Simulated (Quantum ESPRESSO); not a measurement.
Runs of Quantum ESPRESSO 7.5 on CrBr2. It takes space group Fm-3m (No. 225, cubic). The conventional cell has a = 6.615 Å, b = 6.615 Å, c = 6.615 Å, α = 90.00°, β = 90.00°, γ = 90.00°. Cr (site symmetry m-3m) is surrounded by 8 Br at 2.86 Å. Around Br (site symmetry -43m) lie 4 Cr at 2.86 Å. Measurements of this composition are mostly on another form, of space group No. 12.

```tsv
task	spin	U	fixed moment (μB)	cutoff (eV)	magnetic state asked for	moments locked	dos occupations	startingwfc	mixing mode	other keys	gap on the mesh (eV)	pressure (GPa)	moment (μB)
projected density of states	collinear, ferromagnetic start	Cr d U = 2 eV	-	789	free	none	tetrahedra_opt	atomic	local-TF	startingwfc = atomic; mixing_mode = local-TF; ecut_scale = 1.3	none	-1.9	4.00
single point	collinear, zero start	Cr d U = 4 eV	0.0	612	nm_spin	total	-	-	-	-	-	-7.8	0.00
single point	collinear, ferromagnetic start	Cr d U = 4 eV	4.0	612	fm	total	-	-	-	-	-	-1.0	4.00
single point	collinear, ferromagnetic start	Cr d U = 5 eV	-	612	free	none	-	-	-	diagonalization = cg	none	(a)	4.00
single point	collinear, ferromagnetic start	Cr d U = 4 eV	-	612	free	none	-	-	-	-	none	-1.0	4.00
```

Alike in all rows: level LDA+U; potentials or basis GBRV 1.5 LDA; cell as given; k mesh 2 × 2 × 2; smearing gaussian 0.05 eV; the mesh is coarse, so values aren't converged.

Q: Fill in the values left out.

A: (a) -0.5.

Caveats: all runs use coarse meshes; the total moment is fixed, so each spin has its own Fermi level (some runs).

A k mesh can miss the band edges, and the runs leave out spin-orbit coupling on Br.

A gap of «none» marks a metal or a gap under the smearing width.

Run times: 5 timed runs behind this (inputs of 3 atoms) needed 24 to 36 s of wall time each (median 25 s), on one thread of Arm Neoverse V1 or Arm Neoverse V2. The hosts were shared, so the times are rough.
